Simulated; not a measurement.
Input, command and steps of a relaxation.

```yaml
crystal:
  lattice:
    - [6.51711468, 0.0, 0.0]
    - [0.0, 6.51711468, 0.0]
    - [0.0, 0.0, 6.51711468]
  atoms:
    - { symbol: Al, position: [0.5019505666, 0.0029565295, 0.9966796469] }
    - { symbol: Al, position: [0.0037406218, 0.4944306614, 0.0037443434] }
    - { symbol: Al, position: [0.2508354646, 0.2527189244, 0.250736289] }
    - { symbol: Al, position: [0.5003305006, 0.5033294815, 0.9948522211] }
    - { symbol: Al, position: [0.2518819379, 0.2467280606, 0.7490827001] }
    - { symbol: Al, position: [0.5000093301, 0.4952696146, 0.5045210035] }
    - { symbol: Al, position: [0.246862998, 0.7518740327, 0.7490676737] }
    - { symbol: Al, position: [0.7507694089, 0.7515510918, 0.7501483484] }
    - { symbol: Nb, position: [0.0016074171, 0.0076637799, 0.0026532648] }
    - { symbol: Nb, position: [0.9981802987, 0.9984303484, 0.4994726028] }
    - { symbol: Nb, position: [0.4971626819, 0.0018892507, 0.498670045] }
    - { symbol: Nb, position: [0.7517797817, 0.2510732985, 0.2525296433] }
    - { symbol: Nb, position: [0.0005595231, 0.4992477466, 0.5035233974] }
    - { symbol: Nb, position: [0.2487352643, 0.7520319239, 0.2520121742] }
    - { symbol: Nb, position: [0.7501721101, 0.7570344356, 0.2531106065] }
    - { symbol: Nb, position: [0.7525152843, 0.252458466, 0.7533327612] }
  symmetry: { detect: false }
basis:
  ecutwfc: 420
kpoints:
  mp_grid: { grid: [2, 2, 2], shift: [0.5, 0.5, 0.5] }
hamiltonian:
  xc: pbe
scf:
  occupations: { method: gaussian, width: 0.1 }
  lower_state_search: "off"
output:
  forces: true
  stress: true
  eigenvalues: true
relax:
  adjacent_minimum: "off"
  f_tol: 0.04
  max_steps: 50
  cell: { stress_tol: 0.3 }
```

```bash
dft run input.yaml --threads 4 --pin off --max-ram 9216MiB --backend cpu --events-out ev --progress --plain --runs-dir out
```

Method: DFT PBE, scalar-relativistic, plane waves, PAW.

Of 49 frames 10 are shown, positions in Å and forces in eV/Å; the SCF threshold varies from step to step. Steps run on the plane waves of an earlier cell, with a Pulay correction in the pressure. The basis is chosen afresh for the last frame, the zero of the energies, and can be on the way; energy and pressure step there, also at an unchanged geometry. Here that happened at step 44 (-31 meV/atom, 1.8 GPa); the frames before carry an error of that size.

```xyz
16
Lattice="6.5171 0.0000 0.0000 0.0000 6.5171 0.0000 0.0000 0.0000 6.5171" Properties=species:S:1:pos:R:3:forces:R:3 pbc="T T T" step=1 free_energy_over_end_meV_per_atom=139.78 pressure_GPa=-0.75
Al    3.2713    0.0193    6.4955   -0.0860   -0.0870    0.1350
Al    0.0244    3.2223    0.0244    0.1270    0.2930    0.0730
Al    1.6347    1.6470    1.6341    0.0240   -0.1010   -0.0190
Al    3.2607    3.2803    6.4836    0.1370    0.0510    0.3320
Al    1.6415    1.6080    4.8819   -0.1480   -0.0460   -0.0320
Al    3.2586    3.2277    3.2880    0.1040    0.1640    0.0440
Al    1.6088    4.9000    4.8818   -0.0530    0.1310    0.0620
Al    4.8929    4.8979    4.8888   -0.0200    0.1170    0.0150
Nb    0.0105    0.0499    0.0173   -0.4220   -0.8820   -0.2270
Nb    6.5053    6.5069    3.2551    0.1570    0.0550    0.0760
Nb    3.2401    0.0123    3.2499    0.1350    0.4380   -0.2640
Nb    4.8994    1.6363    1.6458   -0.0450   -0.0750    0.0430
Nb    0.0036    3.2537    3.2815   -0.1500    0.0920   -0.1670
Nb    1.6210    4.9011    1.6424    0.2600    0.0070   -0.0180
Nb    4.8890    4.9337    1.6496    0.0120   -0.0040    0.0330
Nb    4.9042    1.6453    4.9096   -0.0330   -0.1540   -0.0850
16
Lattice="6.5912 0.0339 0.0598 0.0339 6.2028 -0.0484 0.0598 -0.0484 6.7096" Properties=species:S:1:pos:R:3:forces:R:3 pbc="T T T" step=6 free_energy_over_end_meV_per_atom=120.93 pressure_GPa=0.25
Al    3.4167    0.0248    6.8251    0.0200   -0.0190    0.0300
Al    0.0447    3.1684   -0.1058    0.0360   -0.0060   -0.0090
Al    1.5259    1.5345    1.6068    0.0480    0.0360    0.0170
Al    3.3641    3.0340    6.7072    0.0180    0.0070    0.0260
Al    1.6904    1.4140    5.1228    0.0430    0.0020   -0.0280
Al    3.2762    3.0390    3.3906    0.0040    0.0070    0.0210
Al    1.8600    4.7392    5.0433   -0.0230    0.0040    0.0690
Al    4.8854    4.6821    4.9409    0.0470   -0.0300    0.0870
Nb   -0.0844   -0.0910    0.0094    0.0530   -0.1330   -0.1060
Nb    6.6836    6.1746    3.3923    0.0680   -0.1060    0.0710
Nb    3.3312    0.0954    3.2864   -0.1830    0.1220    0.0130
Nb    5.0368    1.6417    1.7202   -0.0170    0.1030    0.0470
Nb    0.1796    3.1061    3.4850   -0.1060    0.0100    0.0440
Nb    1.7206    4.6505    1.6368    0.0290    0.0130   -0.2050
Nb    4.9538    4.6274    1.7113    0.0780    0.0070   -0.0490
Nb    5.0180    1.5439    5.0786   -0.1140   -0.0160   -0.0300
16
Lattice="6.4604 -0.0752 0.0357 -0.0752 5.9604 -0.0247 0.0357 -0.0247 7.0387" Properties=species:S:1:pos:R:3:forces:R:3 pbc="T T T" step=12 free_energy_over_end_meV_per_atom=108.23 pressure_GPa=1.84
Al    3.3534    0.0297    7.2311   -0.0290   -0.0650    0.0350
Al   -0.1555    3.0173   -0.2156    0.0800    0.0420   -0.1860
Al    1.4034    1.4887    1.6729    0.3180    0.0880    0.2220
Al    3.3456    2.8899    7.1348    0.0250    0.0160   -0.0190
Al    1.7713    1.3882    5.3514    0.0290    0.0660    0.1330
Al    3.1141    2.8938    3.4286   -0.0690   -0.0070    0.0720
Al    1.7775    4.4624    5.4952    0.0230   -0.0470   -0.0390
Al    4.6396    4.4417    5.1406    0.0290   -0.1400    0.1240
Nb   -0.0614   -0.0022   -0.0555   -0.0450   -0.1930   -0.3450
Nb    6.4959    5.7656    3.6064   -0.0610   -0.1100    0.0260
Nb    3.1289   -0.0562    3.4179   -0.1630    0.0160   -0.1480
Nb    4.9944    1.5803    1.8433   -0.1040    0.1420    0.0750
Nb    0.1578    3.0064    3.7627   -0.0230    0.0300    0.0360
Nb    1.5012    4.3981    1.5329   -0.0670   -0.0310    0.1910
Nb    4.8314    4.4357    1.8619    0.0720    0.1960   -0.1080
Nb    4.7290    1.3700    5.2771   -0.0160   -0.0040   -0.0690
16
Lattice="6.2536 -0.0991 0.0687 -0.0991 6.0108 -0.0565 0.0687 -0.0565 7.3027" Properties=species:S:1:pos:R:3:forces:R:3 pbc="T T T" step=17 free_energy_over_end_meV_per_atom=103.44 pressure_GPa=-0.09
Al    3.2378   -0.0098    7.5018    0.0030    0.0100    0.0340
Al   -0.1382    3.0385   -0.2591    0.0720   -0.0170   -0.0120
Al    1.4655    1.4805    1.8537    0.0360    0.0270   -0.0820
Al    3.2407    2.8384    7.3498   -0.0560   -0.0220    0.0770
Al    1.6998    1.3708    5.4983   -0.0970   -0.0330    0.0300
Al    3.0827    2.9068    3.6323    0.0410    0.0330   -0.0700
Al    1.7236    4.4695    5.6509   -0.0880    0.0080   -0.0620
Al    4.5111    4.4350    5.4418    0.0760    0.0880   -0.0480
Nb   -0.0225    0.0093   -0.0395   -0.0070    0.0620   -0.0310
Nb    6.2186    5.7969    3.7172    0.1460   -0.1340    0.0770
Nb    3.0311   -0.1340    3.5687   -0.1730    0.0000    0.0610
Nb    4.8155    1.6161    1.8943    0.0280   -0.1360    0.0500
Nb    0.1097    3.0432    3.8655    0.0200    0.0270   -0.0550
Nb    1.4119    4.3789    1.6006    0.0150   -0.0260    0.0080
Nb    4.6522    4.4728    1.8622   -0.0240    0.0210   -0.0350
Nb    4.6353    1.3281    5.4715    0.0070    0.0930    0.0590
16
Lattice="5.9546 -0.0262 0.0369 -0.0262 6.0512 0.0228 0.0369 0.0228 7.5794" Properties=species:S:1:pos:R:3:forces:R:3 pbc="T T T" step=22 free_energy_over_end_meV_per_atom=95.69 pressure_GPa=0.32
Al    3.0101    0.1536    7.6428    0.0010   -0.1760    0.0110
Al    0.0268    2.9931   -0.1048   -0.0430   -0.0530    0.0240
Al    1.4770    1.5102    1.9862   -0.0090    0.0050    0.0200
Al    2.9785    2.8596    7.5348    0.0350    0.2300    0.1050
Al    1.4962    1.4884    5.7034    0.1010    0.0830   -0.0530
Al    3.0260    3.0688    3.8543    0.0220   -0.0720   -0.0920
Al    1.5340    4.5960    5.8532   -0.0070   -0.0880    0.0830
Al    4.4186    4.5650    5.8247    0.0600    0.0200   -0.0480
Nb   -0.0051    0.0420    0.0403   -0.0950    0.0540   -0.1380
Nb    5.9576    6.0055    3.9347   -0.2730   -0.0740   -0.1500
Nb    2.8512   -0.0611    3.8308    0.2390   -0.0360   -0.0870
Nb    4.4967    1.6814    1.9203   -0.0950   -0.2510    0.0540
Nb    0.0848    3.1428    3.9111   -0.0230    0.2190    0.0830
Nb    1.5451    4.4408    1.7667    0.2760   -0.1250   -0.0360
Nb    4.4409    4.4762    1.7679   -0.0370    0.2770    0.1070
Nb    4.4981    1.5083    5.6945   -0.1530   -0.0130    0.1200
16
Lattice="5.8341 -0.0361 -0.0192 -0.0361 5.7345 0.0549 -0.0192 0.0549 8.1477" Properties=species:S:1:pos:R:3:forces:R:3 pbc="T T T" step=28 free_energy_over_end_meV_per_atom=85.40 pressure_GPa=-0.08
Al    2.9037    0.0503    8.0540   -0.0170    0.0040    0.0560
Al   -0.0093    2.8456    0.0207   -0.0120    0.0570    0.0050
Al    1.3624    1.4393    2.1204   -0.0680    0.0390    0.0100
Al    2.8390    2.8451    8.1520    0.0600    0.0010   -0.0350
Al    1.4382    1.5106    6.1580   -0.0430    0.0020   -0.0830
Al    2.9583    2.8545    4.0149    0.1030    0.0400    0.0180
Al    1.4282    4.3249    6.2127    0.0300   -0.0280   -0.0270
Al    4.3106    4.2958    6.2025   -0.0290   -0.0530   -0.0170
Nb    0.0485    0.0207   -0.0918    0.0330   -0.1070   -0.0410
Nb    5.7501    5.7603    4.3043    0.1200   -0.0010   -0.1040
Nb    2.8065   -0.0068    4.1767   -0.0750    0.0120    0.0950
Nb    4.2879    1.3606    1.9125    0.0900    0.1020    0.0040
Nb    0.0289    2.9937    4.2125   -0.1890   -0.0530    0.0610
Nb    1.6017    4.3650    1.9335    0.0100   -0.1430    0.2040
Nb    4.4082    4.3264    1.9253   -0.1110   -0.0990   -0.0030
Nb    4.3102    1.4493    6.2394    0.0990    0.2270   -0.1440
16
Lattice="5.7124 -0.2553 -0.0523 -0.2553 5.6828 -0.0314 -0.0523 -0.0314 8.3505" Properties=species:S:1:pos:R:3:forces:R:3 pbc="T T T" step=33 free_energy_over_end_meV_per_atom=77.97 pressure_GPa=0.34
Al    2.7983   -0.1474    8.3120    0.0770   -0.0500   -0.0150
Al   -0.1122    2.8634   -0.0439    0.0590   -0.0030    0.0030
Al    1.2792    1.2882    2.1370   -0.0500   -0.0360    0.0590
Al    2.6539    2.6614    8.2852   -0.0120    0.0100    0.0160
Al    1.3304    1.3561    6.2824    0.0290    0.0420   -0.0280
Al    2.7960    2.7667    4.0514    0.0600    0.0420   -0.0240
Al    1.1819    4.1723    6.2669   -0.0130    0.0470   -0.0090
Al    3.9931    3.9974    6.2438   -0.0520    0.0290   -0.0060
Nb    0.0316    0.0231   -0.1246   -0.0190    0.0850   -0.0250
Nb    5.3974    5.3392    4.2675   -0.1340   -0.0120   -0.1200
Nb    2.7500   -0.0869    4.2644   -0.0500   -0.0290    0.0450
Nb    4.1832    1.3562    1.9102    0.0500   -0.1300    0.1460
Nb   -0.1143    2.6905    4.2730   -0.0670    0.1030   -0.1090
Nb    1.3515    4.1853    1.9371   -0.0490    0.0180    0.0500
Nb    4.1523    4.1951    1.8918    0.1330   -0.0070    0.0460
Nb    4.1435    1.1848    6.3813    0.0370   -0.1070   -0.0270
16
Lattice="5.5942 -0.6726 0.0329 -0.6726 5.6798 -0.1406 0.0329 -0.1406 8.6041" Properties=species:S:1:pos:R:3:forces:R:3 pbc="T T T" step=38 free_energy_over_end_meV_per_atom=44.76 pressure_GPa=-0.21
Al    2.9760   -0.8100    8.6769   -0.0230   -0.0340   -0.0260
Al   -0.3723    3.0660   -0.1515   -0.0440    0.0530   -0.0790
Al    1.1394    1.0324    2.3293    0.0220   -0.0910    0.0180
Al    2.4044    2.0788    8.6661    0.0100   -0.0210   -0.0630
Al    1.2677    1.4954    6.2656    0.0050    0.1130    0.0340
Al    2.6011    2.5384    4.0872   -0.0970   -0.0360   -0.0110
Al    0.8204    4.2237    6.3435    0.1270    0.1670    0.0140
Al    3.5958    3.5226    6.4847    0.0660   -0.1270   -0.0290
Nb    0.2111    0.2550   -0.2310    0.3170    0.0950   -0.0520
Nb    4.8154    4.8862    4.3876   -0.0680   -0.0910   -0.0190
Nb    2.7422   -0.3686    4.3582    0.1720    0.1530   -0.0340
Nb    4.0363    0.9458    2.0303   -0.0180    0.0970    0.0450
Nb   -0.3173    2.6918    4.3245   -0.0070   -0.0460    0.0000
Nb    1.0205    3.9597    2.0476   -0.0130   -0.0390    0.0300
Nb    3.8703    3.8154    1.9343   -0.0680   -0.0060    0.0160
Nb    3.9310    0.6921    6.6452   -0.3830   -0.1880    0.1570
16
Lattice="5.5618 -0.6781 0.0435 -0.6781 5.6951 -0.2048 0.0435 -0.2048 8.6164" Properties=species:S:1:pos:R:3:forces:R:3 pbc="T T T" step=44 free_energy_over_end_meV_per_atom=7.76 pressure_GPa=1.80
Al    2.9817   -0.9366    8.7279   -0.0030   -0.0050   -0.0010
Al   -0.3764    3.1183   -0.2437    0.0030    0.0050    0.0040
Al    1.1283    0.9709    2.3251   -0.0060   -0.0040   -0.0110
Al    2.3983    2.0118    8.6628   -0.0050   -0.0040   -0.0080
Al    1.2204    1.5311    6.2672   -0.0040    0.0020    0.0110
Al    2.5409    2.5105    4.0603    0.0040    0.0050    0.0050
Al    0.8938    4.2670    6.2827    0.0020    0.0080    0.0000
Al    3.6424    3.4269    6.4584   -0.0010   -0.0040   -0.0050
Nb    0.2604    0.2911   -0.2488    0.0000    0.0070    0.0280
Nb    4.7785    4.8716    4.3460   -0.0010   -0.0070   -0.0340
Nb    2.7551   -0.3835    4.3356    0.0090   -0.0120    0.0000
Nb    4.0153    0.9575    2.0091    0.0040   -0.0100    0.0190
Nb   -0.3423    2.6672    4.3162   -0.0020    0.0150   -0.0100
Nb    1.0073    3.9161    2.0096   -0.0090    0.0010   -0.0130
Nb    3.8496    3.7879    1.9051    0.0020    0.0130    0.0310
Nb    3.8082    0.5714    6.7072    0.0050   -0.0110   -0.0170
16
Lattice="5.5135 -0.6850 0.0451 -0.6850 5.6467 -0.2301 0.0451 -0.2301 8.8768" Properties=species:S:1:pos:R:3:forces:R:3 pbc="T T T" step=49 free_energy_over_end_meV_per_atom=0.00 pressure_GPa=0.02
Al    2.9719   -0.9688    8.9873    0.0000    0.0010    0.0030
Al   -0.3746    3.1161   -0.2551    0.0010    0.0000   -0.0040
Al    1.1120    0.9419    2.3956   -0.0020   -0.0110    0.0050
Al    2.3882    1.9520    8.9080    0.0050   -0.0030   -0.0020
Al    1.1863    1.5005    6.4534    0.0040    0.0000   -0.0010
Al    2.5044    2.4593    4.1693    0.0010    0.0060    0.0030
Al    0.8713    4.2379    6.4593   -0.0060    0.0020    0.0000
Al    3.6108    3.3693    6.6232   -0.0020   -0.0020    0.0050
Nb    0.2686    0.3097   -0.2363   -0.0090   -0.0020   -0.0050
Nb    4.7218    4.8053    4.4318    0.0120    0.0160   -0.0100
Nb    2.7201   -0.4096    4.4786   -0.0130   -0.0010    0.0000
Nb    3.9731    0.9227    2.0808    0.0040   -0.0100   -0.0180
Nb   -0.3428    2.6274    4.4366   -0.0100   -0.0050    0.0060
Nb    1.0023    3.8603    2.0350   -0.0040   -0.0020   -0.0030
Nb    3.7946    3.7299    1.9595    0.0080    0.0110    0.0180
Nb    3.7791    0.5347    6.9139    0.0120    0.0010    0.0020
```

Time: 3.4 min on 4 threads of Intel(R) Xeon(R) Platinum 8259CL CPU @ 2.50GHz (Skylake/Cascade Lake), with other jobs on the host, peak memory 0.81 GiB.

The k mesh is coarse.